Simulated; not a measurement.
## Cl started on a Na site in rocksalt NaCl, 64 atoms, charge +2

All numbers come from an electronic-structure code (PAW, plane waves, no spin–orbit coupling) at the single k point (¼, ¼, ¼) without its symmetry partners. The atoms were relaxed with PBEsol in a fixed cell; other functionals are single points on those atoms unless said otherwise. The valence top and gap of the host come from its small cell on a dense mesh, with the band extrema sought between the mesh points, lined up by the mean potential, PBEsol gap 5.01 eV, HSE06 gap 6.57 eV. The charge correction uses an assumed dielectric constant of 5.9.

Cell: a = 11.200 Å, b = 11.200 Å, c = 11.200 Å, α = 90.00°, β = 90.00°, γ = 90.00°.

Nearest atoms after relaxation, from the placed atom (for vacancies from the middle of the vacant sites): Cl at 2.28 Å, Cl at 2.28 Å, Cl at 2.28 Å, Cl at 2.28 Å, Cl at 3.03 Å, Cl at 3.03 Å.

Chemical potentials μ are those of reference phases of the elements at zero temperature by the same functional (the usual solids, diamond for C, grey Sn, and the molecules H2, N2, O2, F2, Cl2, Br2 and S8).

| functional | E(defect) − E(host) − Σ nμ + q·E_VBM (eV) | monopole (eV) | alignment (eV) | formation energy at E_F = VBM (eV) | moment (μB) | wall time, shared host |
| --- | --- | --- | --- | --- | --- | --- |
| PBEsol | 3.90 | 1.24 | 0.10 | 5.24 | 0 (no spin) | 16 s on NVIDIA GB300 (relaxation) |

(1) Estimate the formation energy and moment that HSE06 gives on these atoms.

(2) How does the monopole term follow by hand for this cubic cell?

HSE06 one-electron levels near the gap (the ten most localised at most), from the host's valence top, not corrected for the charge's images:

```csv
level (eV),spin,filling,atoms sharing it,element of the atom with most weight
-0.14,both,2.00,17.7,Cl
-0.07,both,2.00,10.9,Cl
-0.07,both,2.00,19.8,spread
-0.06,both,2.00,19.7,spread
-0.06,both,2.00,21.4,spread
-0.03,both,2.00,21.2,spread
0.02,both,2.00,17.0,Cl
0.21,both,2.00,4.8,Cl
2.29,both,0.00,4.6,Cl
2.29,both,0.00,4.6,Cl
```

All elements are taken at their own reference at once; growth conditions shift these energies, within the limits that competing phases set.

One k point and a cell of this size can leave errors of several tenths of an eV in such numbers.

Results:

(1) 5.08 eV at E_F = VBM (3.71 eV before the monopole term 1.24 eV and the alignment 0.13 eV), moment 0 (no spin).

(2) q²·α·e²/(4πε₀)/(2εL) with the Madelung constant α = 2.837 and e²/4πε₀ = 14.40 eV·Å: 4 × 2.837 × 14.40 / (2 × 5.9 × 11.200) = 1.24 eV.
